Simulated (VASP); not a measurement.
# CsSe2 (Fm-3m) in VASP: notebook, part 2 of 2

VASP 6.6.1. The steps go on from the part before.

## Step 3: Relaxation of cell and atoms, PBE (species swapped into the Li2Te type (Fm-3m, No. 225))

Contents of INCAR:

```
  PREC = Accurate
  ENCUT = 600
  EDIFF = 1E-6
  ISMEAR = 0
  SIGMA = 0.1
  LREAL = F
  LASPH = T
  NELM = 80
  ALGO = Fast
  ISIF = 3
  LWAVE = F
  LCHARG = F
  GGA = PE
  IBRION = 2
  NSW = 100
  EDIFFG = -0.01
```

Contents of KPOINTS:

```
regular mesh
0
Gamma
  10 10 10
```

Contents of POSCAR:

```
CsSe2
1.0
    0.0000000000      4.0383703800      4.0383703800
    4.0383703800      0.0000000000      4.0383703800
    4.0383703800      4.0383703800      0.0000000000
Cs Se
1 2
Direct
    0.0000000000      0.0000000000      0.0000000000
    0.2500000000      0.2500000000      0.2500000000
    0.7500000000      0.7500000000      0.7500000000
```

Potentials or basis: VASP PAW PBE potentials, release 64 (Cs_sv, Se).

Command:

```bash
cat potpaw_PBE.64/Cs_sv/POTCAR potpaw_PBE.64/Se/POTCAR > POTCAR
mpirun -np 1 vasp_std > vasp.out
```

Wall time 3.6 min (1 thread of Intel Xeon Platinum 8375C at 2.90GHz (Ice Lake), shared host); peak memory 0.39 GiB.

The run converged. Its results:

| Quantity | Value |
| --- | --- |
| Free energy | -6.8190 eV |
| Relaxed volume | 42.62 Å³/atom |
| Relaxed cell | a = 5.655 Å, b = 5.655 Å, c = 5.655 Å, α = 60.00°, β = 60.00°, γ = 60.00° |
| Space group after relaxing (to 0.05 Å) | Fm-3m (No. 225) |
| Energy gained by relaxing | 1.1 meV/atom |
| Ionic steps | 3 |
| Pressure after relaxing | 0.0 GPa |
| Band gap on the k mesh | none (metal or under the smearing width) |

Step by step:
| step | energy change (eV) | largest force (eV/Å) | pressure (GPa) | volume (Å³) |
| --- | --- | --- | --- | --- |
| 1 | 0.0000 | 0.0000 | -0.30 | 131.72 |
| 2 | -0.0023 | 0.0000 | -0.17 | 130.18 |
| 3 | -0.0032 | 0.0000 | 0.03 | 127.86 |

Final structure:
```
Cs Se
1.0
     0.00000    3.99850    3.99850
     3.99850    0.00000    3.99850
     3.99850    3.99850    0.00000
Cs Se
1 2
Direct
  0.00000 0.00000 0.00000
  0.25000 0.25000 0.25000
  0.75000 0.75000 0.75000
```

Levels at points of the mesh, in eV from the Fermi level:
```tsv
k point	band 8	band 9	band 10	band 11	band 12	band 13
(0.00, 0.00, 0.00)	-1.41	-1.41	0.24	0.24	0.24	4.80
(0.50, 0.00, 0.00)	-0.93	-0.74	-0.51	-0.24	-0.24	6.46
(0.50, 0.50, 0.00)	-0.81	-0.81	0.10	0.10	0.42	5.23
```

Spin-orbit coupling is left out, which matters for the levels of Cs.

## Step 4: Single point, PBE (species swapped into the Li2Te type (Fm-3m, No. 225))

Contents of INCAR:

```
PREC = Accurate
ENCUT = 520
EDIFF = 1E-7
ISMEAR = 0
SIGMA = 0.1
LREAL = False
LASPH = True
NELM = 60
ALGO = Fast
ISIF = 2
LWAVE = False
LCHARG = False
GGA = PE
NBANDS = 18
```

Contents of KPOINTS:

```
Automatic mesh
0
Gamma
  4 4 4
```

POSCAR is that of step 3.

Potentials or basis: VASP PAW PBE potentials, release 64 (Cs_sv, Se).

Command:

```bash
cat potpaw_PBE.64/Cs_sv/POTCAR potpaw_PBE.64/Se/POTCAR > POTCAR
mpirun -np 1 vasp_std > vasp.out
```

OUTCAR:

```text
PREC = Accurate
   ENCUT = 520
   EDIFF = 1E-7
   ISMEAR = 0
   LREAL = False
   LASPH = True
   NELM = 60
   ISIF = 2
   GGA = PE

 ion  position               nearest neighbor table
   1  0.000  0.000  0.000-
   2  0.250  0.250  0.250-
   3  0.750  0.750  0.750-

  LATTYP: Found a face centered cubic cell.
 ALAT       =     8.0767407600

  Lattice vectors:

 A1 = (   0.0000000000,   4.0383703800,   4.0383703800)
 A2 = (   4.0383703800,   0.0000000000,   4.0383703800)
 A3 = (   4.0383703800,   4.0383703800,   0.0000000000)

Analysis of symmetry for initial positions (statically):
=====================================================================
 Subroutine PRICEL returns:
 Original cell was already a primitive cell.

 Routine SETGRP: Setting up the symmetry group for a
 face centered cubic supercell.

 Subroutine GETGRP returns: Found 48 space group operations
 (whereof 48 operations were pure point group operations)
[... 147 lines left out ...]
  free energy    TOTEN  =        -6.78655262 eV

  energy without entropy =       -6.72756858  energy(sigma->0) =       -6.75706060

 E-fermi :  -0.6816     XC(G=0):  -7.3896

 val. band max:       -0.7469162377   @ k =   0.5000   0.2500   0.0000
 cond. band min:      -0.6758461759   @ k =   0.5000   0.2500   0.0000
 fundamental gap:      0.0710700618
 Fermi energy:        -0.6815630442

 k-point     1 :       0.0000    0.0000    0.0000
  band No.  band energies     occupation
      1     -20.5033      2.00000
      2     -12.0537      2.00000
      3     -11.5833      2.00000
      4      -7.4403      2.00000
      5      -7.4403      2.00000
      6      -7.4403      2.00000
[... 145 lines left out ...]
      5      -7.3384      2.00000
      6      -7.3384      2.00000
[... 10 lines left out ...]
     17       7.3602      0.00000
     18       8.4318      0.00000

------------------------ aborting loop because EDIFF is reached ----------------------------------------

  FORCE on cell =-STRESS in cart. coord.  units (eV):
  Direction    XX          YY          ZZ          XY          YZ          ZX
  --------------------------------------------------------------------------------------
  -------------------------------------------------------------------------------------
  Total       -0.1521462     -0.1521462     -0.1521462     -0.0000000      0.0000000     -0.0000000
  in kB       -1.8506461     -1.8506461     -1.8506461     -0.0000000      0.0000000     -0.0000000
  external PRESSURE =      -1.8506461 kB  Pullay stress =       0.0000000 kB

 VOLUME and BASIS-vectors are now :
 -----------------------------------------------------------------------------
  energy-cutoff  :      520.00
  volume of cell :      131.72
      direct lattice vectors                 reciprocal lattice vectors
     0.000000000  4.038370380  4.038370380    -0.123812319  0.123812319  0.123812319
     4.038370380  0.000000000  4.038370380     0.123812319 -0.123812319  0.123812319
     4.038370380  4.038370380  0.000000000     0.123812319  0.123812319 -0.123812319

 POSITION                                       TOTAL-FORCE (eV/Angst)
 -----------------------------------------------------------------------------------
      0.00000      0.00000      0.00000         0.000000     -0.000000      0.000000
      2.01919      2.01919      2.01919         0.000000      0.000000      0.000000
      6.05756      6.05756      6.05756        -0.000000     -0.000000     -0.000000
 -----------------------------------------------------------------------------------
    total drift:                               -0.000000     -0.000000     -0.000000

  FREE ENERGIE OF THE ION-ELECTRON SYSTEM (eV)
  ---------------------------------------------------
  free  energy   TOTEN  =        -6.7865526170 eV

  energy  without entropy=       -6.7275685756  energy(sigma->0) =       -6.75706060
```

stdout:

```text
POSCAR found type information on POSCAR CsSe
 POSCAR found :  2 types and       3 ions
 scaLAPACK will be used
 LDA part: xc-table for (Slater+PW92), standard interpolation
 POSCAR, INCAR and KPOINTS ok, starting setup
 FFT: planning ... GRIDC
 FFT: planning ... GRID_SOFT
 FFT: planning ... GRID
 WAVECAR not read
 entering main loop
```

Run time: 26 s. Hardware: 1 thread of Intel Xeon Platinum 8375C at 2.90GHz (Ice Lake), shared host; peak memory 0.25 GiB.

Results:

```yaml
Free_energy: -6.7866 eV
Pressure: -0.2 GPa
Band_gap_on_the_k_mesh: none (metal or under the smearing width)
```

Levels at points of the mesh, in eV from the Fermi level:
```tsv
k point	band 7	band 8	band 9	band 10	band 11	band 12	band 13	band 14
(0.00, 0.00, 0.00)	-1.33	-1.33	-1.33	0.23	0.23	0.23	4.74	5.75
(0.50, 0.00, 0.00)	-0.86	-0.86	-0.71	-0.49	-0.24	-0.24	6.46	6.46
(0.50, 0.50, 0.00)	-1.72	-0.79	-0.79	0.11	0.11	0.41	5.25	6.47
```

The run has no spin-orbit coupling, so splittings on Cs are missing.

## Step 5: The runs side by side

```tsv
task	cell	k mesh	cutoff (eV)	gap on the mesh (eV)	pressure (GPa)
single point	species swapped into the Li2Te type (Fm-3m, No. 225)	10 × 10 × 10	520	none	0.1
relaxation of cell and atoms	relaxed from: species swapped into the Li2Te type (Fm-3m, No. 225)	10 × 10 × 10	600	none	0.0
single point	species swapped into the Li2Te type (Fm-3m, No. 225)	4 × 4 × 4	520	none	-0.2
```

Alike in all rows: level PBE; potentials or basis VASP PAW PBE potentials, release 64 (Cs_sv, Se); no spin polarisation; smearing gaussian 0.1 eV.

Total energies depend on the potentials used, so only differences within one code and one set of settings carry meaning.
